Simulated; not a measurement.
SrO in the CsCl structure, relaxed with r2SCAN in a plane-wave code: space group Pm-3m (No. 221), cubic; conventional cell a = 3.103 Å, 14.94 Å³ an atom. Sr is surrounded by 8 O at 2.69 Å; O is surrounded by 8 Sr at 2.69 Å. The primitive cell holds 2 atoms in 29.87 Å³. (Calculated; spin-unpolarised; the phase may be known or hypothetical.)

Computed values: r2SCAN gives 3.31 eV and r2SCAN0 (25 %) 5.42 eV. HSE06 (6×6×6) gives a least gap of 4.33 eV and a least direct gap of 4.39 eV. r2SCAN's ε∞ is 4.09. On the PBEsol cell (Ω = 29.21 Å³ for two atoms) PBEsol gives ω_TO = 113.5 cm⁻¹, Z* = ±2.618 and ε∞ = 4.549.

**Interpolate to r2SCANh, with 10 % exact exchange.** 3.31 + (5.42 − 3.31) × 0.10/0.25 = 4.15 eV; the run gives 4.14 eV (-0.01 eV against the interpolation).

**At what wavelength does absorption set in by HSE06, excitons left aside?** λ = 1239.84 eV nm/E: 286 nm for the least gap, where it needs phonons and is weak, and 282 nm for direct transitions. That lies in the ultraviolet, so by this gap the crystal is transparent to visible light.

**What refractive index and reflectivity at normal incidence follow, below the gap and above the phonons?** n = √4.09 = 2.022; R = ((n − 1)/(n + 1))² = (1.022/3.022)² = 11.4 % a face.

**Work out the longitudinal frequency.** ω_LO² − ω_TO² = 4π Z*² e²/(ε∞ μ Ω), with μ = 87.62×16.00/103.62 = 13.529 u and e² = 14.400 eV Å; √(eV/(u Å²)) is 521.47 cm⁻¹. That gives 1.88e+05 cm⁻², so ω_LO = √(113.5² + 1.88e+05) = 447.8 cm⁻¹; the program prints 447.8.

**What static dielectric constant follows from Lyddane-Sachs-Teller, and how strong is the polar coupling 1/ε∞ − 1/ε⁰?** ε⁰ = ε∞ (ω_LO/ω_TO)² = 4.549 × (447.8/113.5)² = 70.80 (the run: 70.82). 1/ε∞ − 1/ε⁰ = 0.2198 − 0.0141 = 0.2057, the factor that enters the Fröhlich constant.

The meshes of the hybrids are coarse, so their gaps aren't converged to the digits shown.

Run times: 11 timed runs behind this took 0.67 to 25 s of wall time each (median 4.5 s), on 2 threads of Arm Neoverse V2. For example: PBE band structure (2 atoms), 0.78 s; PBE relaxation (2 atoms), 2.7 s; PBEsol relaxation (2 atoms), 3.2 s; PBEsol phonon run, 8.9 s; HSE06 single point (2 atoms), 14 s; r2SCAN0 single point (2 atoms), 25 s. Launch command: `dft run input.yaml --threads 2 --pin off --max-ram 2211MiB --backend cpu --events-out ev --progress --plain --runs-dir out`. The times give a sense of scale, and aren't a controlled comparison. The hosts were shared, and the program was a development build.
